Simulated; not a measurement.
# NbW (Fm-3m): reference runs

How does NbW come out in PBE? The cell is run as given and disturbed.

Program: an electronic-structure code. These are calculated values, not measurements. Logs are shortened: lines on timing, memory, paths and dates and some standing lists are left out, and cuts for length are marked.

### Step 1. The structure

It takes space group Fm-3m (No. 225, cubic). The conventional cell has a = 5.359 Å, b = 5.359 Å, c = 5.359 Å, α = 90.00°, β = 90.00°, γ = 90.00°. Nb (site symmetry m-3m) is surrounded by 6 W at 2.68 Å. W (site symmetry m-3m) has 6 Nb at 2.68 Å as nearest neighbours.

The cell was built by a generator and needn't be a form met in nature.

### Step 2. Single point, PBE

File input.yaml:

```yaml
crystal:
  lattice:
    - [0.0, 2.67934, 2.67934]
    - [2.67934, 0.0, 2.67934]
    - [2.67934, 2.67934, 0.0]
  atoms:
    - { symbol: Nb, position: [0.0, 0.0, 0.0] }
    - { symbol: W, position: [0.5, 0.5, 0.5] }
kpoints:
  mp_grid: { grid: [9, 9, 9] }
scf:
  occupations: { method: fermi_dirac, width: 0.05 }
hamiltonian:
  xc: pbe
  pseudopotentials: { kind: all_electron, lapw: { basis_error: 0.001 } }
output:
  forces: true
  stress: true
  eigenvalues: true
  populations: true
```

Potentials or basis: all-electron LAPW, scalar-relativistic.

On the command line:

```bash
$ dft run input.yaml --threads 1 --pin off --max-ram 3072MiB --backend cpu --events-out ev --progress --plain --runs-dir out
```

Output:

```text
Warning: RAYON_NUM_THREADS=1 ignored (pool sized by the plan → 1); use --threads N
Nb: projections on atomic orbitals take those of the free atom 1s2 2s2 2p6 3s2 3p6 3d10 4s2 4p6 4d4 5s1, of charge +0.00 (hamiltonian.pseudopotentials.projection_atoms)
W: projections on atomic orbitals take those of the free atom 1s2 2s2 2p6 3s2 3p6 3d10 4s2 4p6 4d10 4f14 5s2 5p6 5d4 6s2, of charge +0.00 (hamiltonian.pseudopotentials.projection_atoms)
LAPW: plane waves up to 8.478 Å⁻¹, error target 1.0e-3 eV per atom; small_component_spin mean_spin; Nb in spheres of 1.286 Å, 31 of its electrons in bands, Dirac shells []; W in spheres of 1.393 Å, 38 of its electrons in bands, Dirac shells [] (how accurate: hamiltonian.pseudopotentials.lapw.basis_error, Limitations)
Engine: dft, aarch64-unknown-linux-gnu
Pseudopotentials: kind: all_electron
Pseudopotential: Nb, LAPW, valence charge 31, lapw/all_electron/scalar/gaussian/Nb, Koelling and Harmon's equation, gaussian nucleus
Pseudopotential: W, LAPW, valence charge 38, lapw/all_electron/scalar/gaussian/W, Koelling and Harmon's equation, gaussian nucleus
Functional definition: PBE
  parameter kappa = 0.804
  parameter beta = 0.06672455060314922
  exchange = pbe_x(kappa = kappa, mu = beta*pi^2/3)
  correlation = pbe_c(beta = beta)
Crystal: 2 atoms, lattice volume = 38.469 Å³
Basis set: ecut = 273.8728408952089 eV, 411 PW (Γ), exchange–correlation at level 2
Bands: 42, of which v1, the nominal top of the filled ones, is band 35 counted from 1 (34 counted from 0)
Symmetry: 48 space group operations
Space group: Fm-3m (ITA 225), of the structure as read, at distance tolerance 3.4e-5 Å
k-points: 35 of 729
Non-local potential: Nb, projectors of the file, none
Non-local potential: W, projectors of the file, none
Initial density: superposition of atomic densities (chi_scale 0.1, normalization cell, long waves kept (reshape's long-wave potential 0.00 eV rms))
Initial wavefunctions: plane waves of lowest kinetic energy (no species holds an atomic orbital)
Functional: x = pbe(κ = 0.804, μ = 0.2195149727645171), c = pbe(β = 0.06672455060314922)
iter 1 solved again at ethr=3.49e-3 eV; its pass at ethr=1.00e-1 eV (dr2=2.41e0 eV) is discarded
SCF iter   1: F=—  HF=-543146.450813 eV  |F-HF|=—  |Δ(HF+E_count)|=         —  Δρ=6.37e-2  dr2=2.41e0  ethr=3.49e-3  ⟨swp⟩=2.0  Hψ=9002  notcnv=0
preconditioner: auto → Kerker (q_TF=auto, 3.007 Å⁻¹)  [metal: Δε(μ)=0.062 eV  Ē_g=23.237 eV  σ=0.050 eV  W_gap=0.29  n_scr=14 (ndim 8)  ℏωp=33.3 eV  f_vac=0.000  D(μ)=1.20/eV (n_scr^D=14)]
iter 2 solved again at ethr=3.31e-4 eV; its pass at ethr=3.49e-3 eV (dr2=2.28e-1 eV) is discarded
SCF iter   2: F=—  HF=-543145.714526 eV  |F-HF|=—  |Δ(HF+E_count)|=   7.36e-1  Δρ=2.58e-2  dr2=2.29e-1  ethr=3.31e-4  ⟨swp⟩=2.0  Hψ=7435  notcnv=0
SCF iter   3: F=—  HF=-543145.619897 eV  |F-HF|=—  |Δ(HF+E_count)|=   9.46e-2  Δρ=2.27e-2  dr2=2.68e-1  ethr=3.31e-4  ⟨swp⟩=2.0  Hψ=4487  notcnv=0
SCF iter   4: F=—  HF=-543145.583975 eV  |F-HF|=—  |Δ(HF+E_count)|=         —  Δρ=9.96e-3  dr2=3.96e-2  ethr=3.31e-4  ⟨swp⟩=2.0  Hψ=3984  notcnv=0
the basis was enlarged: its passes take 579.9 KiB over the memory plan, 1 of 1 planned eigensolver slots
SCF iter   5: F=—  HF=-543145.581446 eV  |F-HF|=—  |Δ(HF+E_count)|=   2.53e-3  Δρ=4.17e-3  dr2=8.66e-3  ethr=5.74e-5  ⟨swp⟩=2.0  Hψ=4392  notcnv=0
SCF iter   6: F=—  HF=-543145.582812 eV  |F-HF|=—  |Δ(HF+E_count)|=   1.37e-3  Δρ=1.51e-3  dr2=1.50e-3  ethr=1.25e-5  ⟨swp⟩=2.0  Hψ=4381  notcnv=0
SCF iter   7: F=—  HF=-543145.582781 eV  |F-HF|=—  |Δ(HF+E_count)|=   3.06e-5  Δρ=5.58e-4  dr2=1.24e-4  ethr=2.17e-6  ⟨swp⟩=2.0  Hψ=4370  notcnv=0
SCF iter   8: F=—  HF=-543145.582772 eV  |F-HF|=—  |Δ(HF+E_count)|=   8.99e-6  Δρ=1.94e-4  dr2=1.16e-5  ethr=1.80e-7  ⟨swp⟩=2.0  Hψ=4370  notcnv=0
SCF iter   9: F=—  HF=-543145.582775 eV  |F-HF|=—  |Δ(HF+E_count)|=   2.78e-6  Δρ=4.11e-5  dr2=6.88e-7  ethr=1.68e-8  ⟨swp⟩=2.5  Hψ=4388  notcnv=0
SCF iter  10: F=—  HF=-543145.582775 eV  |F-HF|=—  |Δ(HF+E_count)|=   9.67e-8  Δρ=2.40e-5  dr2=4.05e-7  ethr=9.97e-10  ⟨swp⟩=2.0  Hψ=4370  notcnv=0
SCF iter  11: F=-543145.582775 eV  HF=-543145.582775 eV  |F-HF|=1.36e-8  |Δ(HF+E_count)|=   5.51e-8  Δρ=5.22e-6  dr2=7.37e-9  ethr=5.87e-10  ⟨swp⟩=2.0  Hψ=4370  notcnv=0
SCF 1 converged in 11 iterations: F = -543145.582775 eV  dr2 = 7.37e-9
SCF converged after 11 iterations
Free energy (F): -543145.582775 eV
Harris-Foulkes:  -543145.582775 eV  (|F-HF|=1.36e-8)
Internal energy: -543145.573354 eV  (E = F + TS)
E sigma→0 (E₀):  -543145.578064 eV
Entropy (-TS):   -0.009421 eV (-4.710 meV/atom)
Fermi energy:    20.871614 eV
--- Per-component energies (eV) ---
  E_band       = -6820.684380
  E_kinetic    = 599421.544013
  E_xc         = -12072.166596
  E_electrostatic = -1130494.950770  (all electrons and nuclei)
  E_smearing   = -0.009421  (= −TS)
  E_closure    = 0.000000  (closes the sum)
  E_atoms      = -543126.336746  (free atoms, spherical and without spin; not in F)
  Σ components = -543145.582775   (vs F -543145.582775, Δ=0.00e0)
  Basis errors (estimates in eV, not in F): energy 3.4e-4 per atom: plane waves 2.9e-4 (1.6e-4 summed), levels above the bands 2.2e-80, relativity 8.4e-8, radial functions 5.0e-5, core shells 1.4e-6; eigenvalues (radial functions only) 1.6e-6; not estimated: angular momenta, meshes, grids; target (lapw.basis_error) 1.0e-3; muffin-tin radii Nb 1.286 Å, W 1.393 Å
--- Forces (eV/Å), atoms counted from 1 ---
  atom   1  Nb     0.00000000    -0.00000000     0.00000000
  atom   2  W     -0.00000000     0.00000000    -0.00000000
  max |Σ_I F_I| component: 2.60e-30 eV/Å
--- Stress (GPa, compression-positive) ---
       -0.072018      -0.000000       0.000000
       -0.000000      -0.072018       0.000000
        0.000000       0.000000      -0.072018
  P = ⅓ Tr σ = -0.0720 GPa (-0.720 kbar)
--- Band table (eV; the first three rows and the last of 35) ---
  k-point 0: bands = ["-414.0686", "-321.9511", "-321.9511", "-321.9511", "-211.8502", "-211.8502", "-211.8502", "-211.7975", "-211.7975", "-171.5421", "-171.5421", "-171.5421", "-171.5133", "-171.5133", "-52.7102", "-33.6491", "-17.0052", "-17.0052", "-17.0052", "-9.7061", "-9.7061", "-9.7061", "-7.0358", "-6.9986", "-6.9986", "-6.9986", "-6.9629", "-6.9629", "-6.9629", "13.9336", "17.4364", "17.4364", "17.8191", "17.8191", "17.8191", "25.8453", "25.8453", "25.8453", "28.3466", "28.4666", "28.4666", "32.6412"]
  k-point 1: bands = ["-414.0686", "-321.9511", "-321.9511", "-321.9511", "-211.8502", "-211.8502", "-211.8502", "-211.7975", "-211.7975", "-171.5421", "-171.5421", "-171.5421", "-171.5133", "-171.5133", "-52.7100", "-33.6490", "-17.0070", "-17.0043", "-17.0043", "-9.7252", "-9.7146", "-9.7146", "-7.0357", "-6.9988", "-6.9988", "-6.9986", "-6.9642", "-6.9641", "-6.9641", "14.2184", "17.6252", "17.6252", "17.8081", "18.0052", "18.0052", "25.4679", "25.5813", "25.5813", "27.5000", "27.5000", "28.8404", "31.4326"]
  k-point 2: bands = ["-414.0686", "-321.9511", "-321.9511", "-321.9511", "-211.8502", "-211.8502", "-211.8502", "-211.7975", "-211.7975", "-171.5421", "-171.5421", "-171.5421", "-171.5133", "-171.5133", "-52.7093", "-33.6487", "-17.0115", "-17.0020", "-17.0020", "-9.7731", "-9.7364", "-9.7364", "-7.0353", "-6.9995", "-6.9995", "-6.9985", "-6.9673", "-6.9672", "-6.9672", "15.0287", "17.8246", "18.1788", "18.1788", "18.5482", "18.5482", "24.5192", "24.8147", "24.8147", "25.7233", "25.7233", "28.8687", "30.2946"]
  k-point 34: bands = ["-414.0686", "-321.9511", "-321.9511", "-321.9511", "-211.8502", "-211.8502", "-211.8502", "-211.7975", "-211.7975", "-171.5421", "-171.5421", "-171.5421", "-171.5133", "-171.5133", "-52.7074", "-33.6430", "-17.0674", "-17.0632", "-17.0036", "-9.8020", "-9.7399", "-9.7279", "-7.0343", "-7.0004", "-7.0001", "-6.9988", "-6.9727", "-6.9698", "-6.9685", "17.5456", "17.7752", "18.3484", "18.7393", "20.3951", "21.6653", "22.1404", "22.8731", "23.9207", "24.4233", "24.6527", "25.5597", "29.8362"]
--- Löwdin populations: 2 sites ---
  site symbol       q [e]
     0     Nb     41.0858
     1      W     73.7827
  spilling = 0.001143 (of n_electrons = 115.000000)
```

Wall time 16 s (1 thread of Arm Neoverse V2, shared host); peak memory 0.36 GiB.

What came out:

| Property | Result |
| --- | --- |
| Free energy | -543145.5828 eV |
| Pressure | -0.1 GPa |
| Band gap on the k mesh | none (metal or under the smearing width) |

Levels at points of the mesh, in eV from the Fermi level:
| k point | band 32 | band 33 | band 34 | band 35 | band 36 | band 37 | band 38 | band 39 |
| --- | --- | --- | --- | --- | --- | --- | --- | --- |
| (0.00, 0.00, 0.00) | -3.44 | -3.05 | -3.05 | -3.05 | 4.97 | 4.97 | 4.97 | 7.47 |

The run has no spin-orbit coupling, so splittings on W are missing.

### Step 3. Single point, PBE (atoms moved at random, drawn with an rms of 0.05 Å)

Changes to input.yaml since step 2:

```diff
@@ -6,4 +6,4 @@
   atoms:
-    - { symbol: Nb, position: [0.0, 0.0, 0.0] }
-    - { symbol: W, position: [0.5, 0.5, 0.5] }
+    - { symbol: Nb, position: [-0.005347, -0.005457, 0.00108] }
+    - { symbol: W, position: [0.500754, 0.501431, 0.498381] }
 kpoints:
```

Potentials or basis: all-electron LAPW, scalar-relativistic.

On the command line:

```bash
$ dft run input.yaml --threads 1 --pin off --max-ram 3072MiB --backend cpu --events-out ev --progress --plain --runs-dir out
```

Wall time 5.1 min (1 thread of Arm Neoverse V2, shared host); peak memory 1.2 GiB.

The run converged. Its results:

```yaml
Free_energy: -543145.5724 eV
Pressure: 0.0 GPa
Largest_force: 0.549 eV/Å
Band_gap_on_the_k_mesh: none (metal or under the smearing width)
```

Forces on the atoms (eV/Å):
```
Nb   0.164  0.133  0.507
W   -0.164 -0.133 -0.507
```

Stress tensor (GPa, compression positive):
```
-0.02  0.00 -0.01
 0.00 -0.02 -0.01
-0.01 -0.01  0.18
```

Levels at points of the mesh, in eV from the Fermi level:
```tsv
k point	band 35	band 36	band 37	band 38	band 39	band 40
(0.00, 0.00, 0.00)	-3.43	-3.05	-3.05	-3.05	4.95	4.97
```
